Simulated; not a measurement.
# Ionic part of the dielectric constant of CaS, mode by mode

All numbers below come from an electronic-structure code, DFT PBE, scalar-relativistic, plane waves, PAW. Plane waves to 420 eV; Γ-centred k mesh 6×6×6; fixed occupations. No spin polarisation. Phonons by linear response, acoustic sum rule imposed.

The structure is cubic, space group F-43m (No. 216). The conventional cell has a = 6.309 Å, b = 6.309 Å, c = 6.309 Å, α = 90.00°, β = 90.00°, γ = 90.00°. Around Ca (site symmetry -43m) lie 4 S at 2.73 Å. S (site symmetry -43m) has 4 Ca at 2.73 Å as nearest neighbours.

The cell is the ideal cubic zincblende prototype; this isn't the usual structure of the compound.

The primitive cell has V = 62.77 Å³ and ε∞,xx = 3.595. Each polar mode adds Δε = (4.92064×10⁷/V)·S/ν² along x, with S its oscillator strength in e²/amu, ν in cm⁻¹ and V in Å³.

Task: From these modes, find each Δε and ε0,xx.
```tsv
ν (cm⁻¹)	S_xx (e²/amu)
252.4	0.2244
```

Result:
| ν (cm⁻¹) | Δε |
| --- | --- |
| 252.4 | 2.76 |

The sum is 2.762, so ε0,xx = 6.36; the run's tensor has 6.36.

Task: Where do the longitudinal modes lie for a wave vector along x?

Result: At 336 cm⁻¹. The Lyddane–Sachs–Teller product Π(ν_LO/ν_TO)² = 1.77 matches ε0/ε∞ = 1.77.

Cost: 1 run of about 0.4 core-minutes, on Intel Xeon Platinum 8375C (Ice Lake) (shared hosts).